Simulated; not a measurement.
Zone-centre phonons of TiGe at 1 GPa: input and output

Level of theory: DFT LDA, scalar-relativistic, plane waves, PAW.

It can be run as:
```bash
dft run input.yaml --threads 1 --pin off --backend cpu --events-out ev --progress --plain --runs-dir out  # memory cap (--max-ram) not shown
```

Input (bare energies are in eV):
```yaml
crystal:
  lattice:
    - [0.0, 2.8347861476, 2.8347861476]
    - [2.8347861476, 0.0, 2.8347861476]
    - [2.8347861476, 2.8347861476, 0.0]
  atoms:
    - { symbol: Ti, position: [0.0, 0.0, 0.0] }
    - { symbol: Ge, position: [0.25, 0.25, 0.25] }
basis:
  ecutwfc: 420
kpoints:
  mp_grid: { grid: [12, 12, 12] }
hamiltonian:
  xc: lda
scf:
  occupations: { method: gaussian, width: 0.01 }
output:
  eigenvalues: true
phonons:
  method: dfpt
  eigenvectors: true
```

The end of the output:
```
--- Phonons (Γ-DFPT): 2 representative perturbations + reference, on 163 of 1728 k-points (Σ response iterations 6) ---
  k mesh reduced under 8 symmetry operations, with k and −k counted as one. Each operation leaves every solved displacement unchanged or reverses it
  ASR residual: 9.295e-6 → 0.000e0 eV/Å²; symmetrization residual: 1.993e-6 eV/Å²
  ASR residual per site (eV/Å²): 9.29e-6 9.03e-6
  Γ frequencies (cm⁻¹): 0.00 0.00 0.00 264.61 264.61 264.61
  non-analytic LO–TO correction: not included (Born effective charges unavailable; polar crystals: no LO–TO splitting at Γ)
```

The cell was built by swapping an element in a database structure (itself possibly hypothetical) and relaxing; it need not be the stable form of this composition.

The LDA phonon run behind this took 40 s of wall time on one thread (processor not recorded). The program was a development build.
